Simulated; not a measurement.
# ZnSnP2: how the settings move a single-point run

Aim: see which settings change the result for ZnSnP2, by how much, and at what cost. The cell is built on a prototype (ordering on zincblende) and needn't be the phase found in nature.

Computed with an electronic-structure code (reference: DFT, HSE06, plane waves, PAW, unless a step's input says otherwise).

### Step 1. The structure to begin with

Symmetry: R3m, No. 160, trigonal system. Conventional cell: a = 4.002 Å, b = 4.002 Å, c = 19.589 Å, α = 90.00°, β = 90.00°, γ = 120.00°. Zn (site symmetry 3m) is surrounded by 4 P at 2.36 to 2.48 Å. Sn (site symmetry 3m) has 4 P at 2.46 to 2.57 Å as nearest neighbours. Around P (site symmetry 3m) lie 3 Zn at 2.36 Å and 1 Sn at 2.46 Å. Around P (site symmetry 3m) lie 1 Zn at 2.48 Å and 3 Sn at 2.57 Å.

Coordinates:

```cif
data_structure
_symmetry_space_group_name_H-M 'P 1'
_symmetry_Int_Tables_number 1
_cell_length_a 6.9264
_cell_length_b 6.9264
_cell_length_c 6.9264
_cell_angle_alpha 33.583
_cell_angle_beta 33.583
_cell_angle_gamma 33.583
_cell_volume 90.56
loop_
_atom_site_label
_atom_site_type_symbol
_atom_site_fract_x
_atom_site_fract_y
_atom_site_fract_z
_atom_site_occupancy
Zn1 Zn 0.00884 0.00884 0.00884 1
Sn1 Sn 0.49215 0.49215 0.49215 1
P1 P 0.36666 0.36666 0.36666 1
P2 P 0.88235 0.88235 0.88235 1
```

### Step 2. Baseline

input.yaml

```yaml
crystal:
  lattice:
    - [2.0009372112, 1.1552416375, 6.5296275076]
    - [-2.0009372112, 1.1552416375, 6.5296275076]
    - [0.0, -2.310483275, 6.5296275076]
  atoms:
    - { symbol: Zn, position: [1.0088446568, 0.0088446568, 0.0088446568] }
    - { symbol: Sn, position: [0.4921481411, 0.4921481411, 0.4921481411] }
    - { symbol: P, position: [0.3666584727, 0.3666584727, 0.3666584727] }
    - { symbol: P, position: [0.8823487293, 0.8823487293, 0.8823487293] }
kpoints:
  mp_grid: { grid: [4, 4, 4] }
hamiltonian:
  xc: hse06
scf:
  occupations: { method: fermi_dirac, width: 0.02 }
  n_extra_bands: 5
output:
  forces: true
  stress: true
  eigenvalues: true
  write_density: true
  write_potential: true
  elf: true
  volumetric_format: npy
```

On the command line:

```bash
$ dft run input.yaml --threads 4 --pin off --max-ram 3686MiB --backend cpu --events-out ev --progress --plain --runs-dir out
```

### Step 3. Changing settings: exchange pbe, correlation pbe, coeff 0.15

Changes to input.yaml since step 2:

```diff
@@ -13,3 +13,3 @@
 hamiltonian:
-  xc: hse06
+  xc: { exchange: pbe, correlation: pbe, exx: { coeff: 0.15 } }
 scf:
@@ -21,5 +21 @@
   eigenvalues: true
-  write_density: true
-  write_potential: true
-  elf: true
-  volumetric_format: npy
```

Before running it: what results should come out? Wanted: for each run, ending; energy change; pressure; gap; force.

As calculated:

```
                                         run     ending   energy change  pressure (GPa)  gap (eV)  force (eV/Å)  cycles  time
                                   reference  converged               -             0.6      0.55          0.21      24  51 s
1: exchange pbe, correlation pbe, coeff 0.15  converged  not comparable             1.0      0.61          0.09      31  53 s
```

Times don't compare one to one where runs were asked for different outputs or read a saved state (see the inputs); cycles may leave out searches for a lower state.

Residual by cycle in the longest SCF loop of each run; runs are numbered as in the table. The quantity is the density residual dr2, in eV.

```
cycle  reference    run 1
    1    0.00848   1.0e-5
    2    0.00414   8.7e-6
    3     2.6e-4   8.4e-6
    4     3.0e-5   9.6e-7
    5     1.7e-6   1.2e-7
    6     3.8e-7   5.5e-8
    7     1.5e-7   2.4e-8
    8     1.9e-8   1.2e-8
    9     4.1e-9   1.3e-9
   10    3.3e-10  5.0e-10
   11          -  1.1e-10
```

What this shows: A change of functional puts the total energy on another scale; the pressure goes from 0.6 to 1.0 GPa, the gap on the mesh goes from 0.55 to 0.61 eV and the largest force goes from 0.21 to 0.09 eV/Å.

Of two timed runs behind this (inputs of 4 atoms), the shorter took 51 s of wall time and the longer 53 s, on 4 threads of AMD EPYC 7R43 (Zen 3). Of these: HSE06 single point, 51 s. The hosts were shared, and the program was a development build.
